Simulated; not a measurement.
## N started on an Al site next to Al started in the widest void in zincblende AlAs, 65 atoms, charge 0

All numbers come from an electronic-structure code (PAW, plane waves, no spin–orbit coupling) at the single k point (¼, ¼, ¼) without its symmetry partners. The atoms were relaxed with PBEsol in a fixed cell; other functionals are single points on those atoms unless said otherwise. The valence top and gap of the host come from its small cell on a dense mesh, with the band extrema sought between the mesh points, lined up by the mean potential, PBEsol gap 1.34 eV, HSE06 gap 2.09 eV.

Cell: a = 11.348 Å, b = 11.348 Å, c = 11.348 Å, α = 90.00°, β = 90.00°, γ = 90.00°.

Nearest atoms after relaxation, from the placed atom (for vacancies from the middle of the vacant sites): Al at 1.82 Å, As at 1.83 Å, Al at 1.84 Å, As at 3.38 Å, As at 3.38 Å, As at 3.43 Å, As at 3.43 Å, Al at 3.52 Å.

Chemical potentials μ are those of reference phases of the elements at zero temperature by the same functional (the usual solids, diamond for C, grey Sn, and the molecules H2, N2, O2, F2, Cl2, Br2 and S8).

| functional | E(defect) − E(host) − Σ nμ + q·E_VBM (eV) | monopole (eV) | alignment (eV) | formation energy at E_F = VBM (eV) | moment (μB) | wall time, shared host |
| --- | --- | --- | --- | --- | --- | --- |
| PBEsol | 1.80 | 0.00 | 0.00 | 1.80 | 1.0 | 59 s on NVIDIA H100 (relaxation) |

(1) Estimate the formation energy and moment that HSE06 gives on these atoms.

HSE06 one-electron levels near the gap (the ten most localised at most), from the host's valence top:

```tsv
level (eV)	spin	filling	atoms sharing it	element of the atom with most weight
-0.26	up	1.00	38.8	spread
-0.23	down	1.00	45.6	spread
-0.23	up	1.00	48.6	spread
-0.19	down	1.00	48.5	spread
-0.03	up	1.00	18.9	N
0.04	down	1.00	14.7	N
0.09	up	1.00	7.3	As
1.54	down	0.00	4.3	As
```

All elements are taken at their own reference at once; growth conditions shift these energies, within the limits that competing phases set.

One k point and a cell of this size can leave errors of several tenths of an eV in such numbers.

## Answers

(1) 2.20 eV at E_F = VBM, moment 1.0 μB.

The relaxed distances suggest that the starting pair did not survive: the added Al probably refilled the vacant site, leaving N as an interstitial bonded to As and Al. The N–As distance of 1.83 Å is that of a single bond, as expected if the two share an As site. Since the Al count then equals that of the host, the formation energy depends directly only on the nitrogen potential, and the Al/As balance enters only through competing phases such as AlN. Its positive value partly reflects the strong triple bond of the N2 reference.

The odd electron count requires an unpaired spin, and both functionals give a moment of 1.0 μB. The empty spin-down level at 1.54 eV, high in the HSE06 gap and weighted on As, is probably an N–As π* state, which leans towards the less electronegative partner. It suggests a possible electron trap, but a one-electron level of the neutral defect is not a charge-transition level. Whether another arrangement of interstitial N lies lower remains open.
